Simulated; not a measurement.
Level of theory: DFT PBE, scalar-relativistic, plane waves, PAW. All cells share a 420 eV cutoff and Γ-centred k meshes spaced at most about 0.3 Å⁻¹ (about 0.25 or finer for metals, 2π included). Collinear spin in cells that started with moments and kept them past the coarse steps, no spin elsewhere.

Each of these unrelaxed guesses is relaxed in cell and atoms within its symmetry. A guess keeps its type if space group and coordination stay and the shape of the cell changes little (axis ratios within about 15 %, angles within 6°); the volume may change.

1. Zn2CdTe3

```cif
data_structure
_symmetry_space_group_name_H-M 'P3m1'
_symmetry_Int_Tables_number 156
_cell_length_a 4.1987
_cell_length_b 4.1987
_cell_length_c 10.2847
_cell_angle_alpha 90.000
_cell_angle_beta 90.000
_cell_angle_gamma 120.000
_cell_volume 157.02
loop_
_atom_site_label
_atom_site_type_symbol
_atom_site_symmetry_multiplicity
_atom_site_Wyckoff_symbol
_atom_site_fract_x
_atom_site_fract_y
_atom_site_fract_z
_atom_site_occupancy
Zn1 Zn 1 b 0.33333 0.66667 0.66667 1
Zn2 Zn 1 c 0.66667 0.33333 0.33333 1
Cd1 Cd 1 a 0.00000 0.00000 0.00000 1
Te1 Te 1 a 0.00000 0.00000 0.75000 1
Te2 Te 1 b 0.33333 0.66667 0.41667 1
Te3 Te 1 c 0.66667 0.33333 0.08333 1
```

2. TiSn5 (collinear spin from parallel moments)

```cif
data_structure
_symmetry_space_group_name_H-M 'R-3m:H'
_symmetry_Int_Tables_number 166
_cell_length_a 6.3663
_cell_length_b 6.3663
_cell_length_c 14.3325
_cell_angle_alpha 90.000
_cell_angle_beta 90.000
_cell_angle_gamma 120.000
_cell_volume 503.07
loop_
_atom_site_label
_atom_site_type_symbol
_atom_site_symmetry_multiplicity
_atom_site_Wyckoff_symbol
_atom_site_fract_x
_atom_site_fract_y
_atom_site_fract_z
_atom_site_occupancy
Ti1 Ti 3 a 0.00000 0.00000 0.00000 1
Sn1 Sn 6 c 0.33333 0.66667 0.41792 1
Sn2 Sn 6 c 0.33333 0.66667 0.54925 1
Sn3 Sn 3 b 0.33333 0.66667 0.16667 1
```

3. Sb3Se

```cif
data_structure
_symmetry_space_group_name_H-M 'Pm-3n'
_symmetry_Int_Tables_number 223
_cell_length_a 5.8249
_cell_length_b 5.8249
_cell_length_c 5.8249
_cell_angle_alpha 90.000
_cell_angle_beta 90.000
_cell_angle_gamma 90.000
_cell_volume 197.63
loop_
_atom_site_label
_atom_site_type_symbol
_atom_site_symmetry_multiplicity
_atom_site_Wyckoff_symbol
_atom_site_fract_x
_atom_site_fract_y
_atom_site_fract_z
_atom_site_occupancy
Sb1 Sb 6 c 0.25000 0.00000 0.50000 1
Se1 Se 2 a 0.00000 0.00000 0.00000 1
```

4. TlPb2

```cif
data_structure
_symmetry_space_group_name_H-M 'P6/mmm'
_symmetry_Int_Tables_number 191
_cell_length_a 4.1147
_cell_length_b 4.1147
_cell_length_c 7.2119
_cell_angle_alpha 90.000
_cell_angle_beta 90.000
_cell_angle_gamma 120.000
_cell_volume 105.74
loop_
_atom_site_label
_atom_site_type_symbol
_atom_site_symmetry_multiplicity
_atom_site_Wyckoff_symbol
_atom_site_fract_x
_atom_site_fract_y
_atom_site_fract_z
_atom_site_occupancy
Tl1 Tl 1 b 0.00000 0.00000 0.50000 1
Pb1 Pb 2 e 0.00000 0.00000 0.19590 1
```

Q: Which guesses survive the relaxation?

A: Guesses 1 and 3 keep their type.

| guess | kept | start group | end group | V start (Å³/atom) | V end | b/a and c/a, end over start | nearest neighbours start | nearest neighbours end |
| --- | --- | --- | --- | --- | --- | --- | --- | --- |
| 1 | yes | P3m1 | P3m1 | 26.2 | 31.7 | 1.00, 1.01 | Cd 4, Te 4, Zn 4 | Cd 4, Te 4, Zn 4 |
| 2 | no | R-3m | R-3m | 27.9 | 26.4 | 1.00, 1.45 | Sn 1/2/14, Ti 2 | Sn 8, Ti 8 |
| 3 | yes | Pm-3n | Pm-3n | 24.7 | 26.4 | 1.00, 1.00 | Sb 6, Se 12 | Sb 6, Se 12 |
| 4 | no | P6/mmm | P6/mmm | 35.2 | 32.9 | 1.00, 1.63 | Pb 1, Tl 2 | Pb 8, Tl 8 |

Neighbours count within 15 % of an atom's shortest distance; end groups are read at 0.02 Å (0.05 Å in metals).

Spin–orbit coupling, which can matter for Pb, Sb, Te and Tl, is left out. Another magnetic order may lie lower. Cells relaxed within their symmetry can be saddle points.

In counts of neighbours, a slash parts the counts of unlike sites.

Cost: 4 of the runs behind this (PBE cell relaxation; inputs of 3 to 8 atoms) needed 80 s to 16 min of wall time each, on one thread of various Arm Neoverse and Intel Xeon processors. Launch command: `dft run input.yaml --threads 1 --pin off --max-ram 2560MiB --backend cpu --events-out ev --progress --plain --runs-dir out`. The hosts were shared, so the times are rough. The program was a development build.
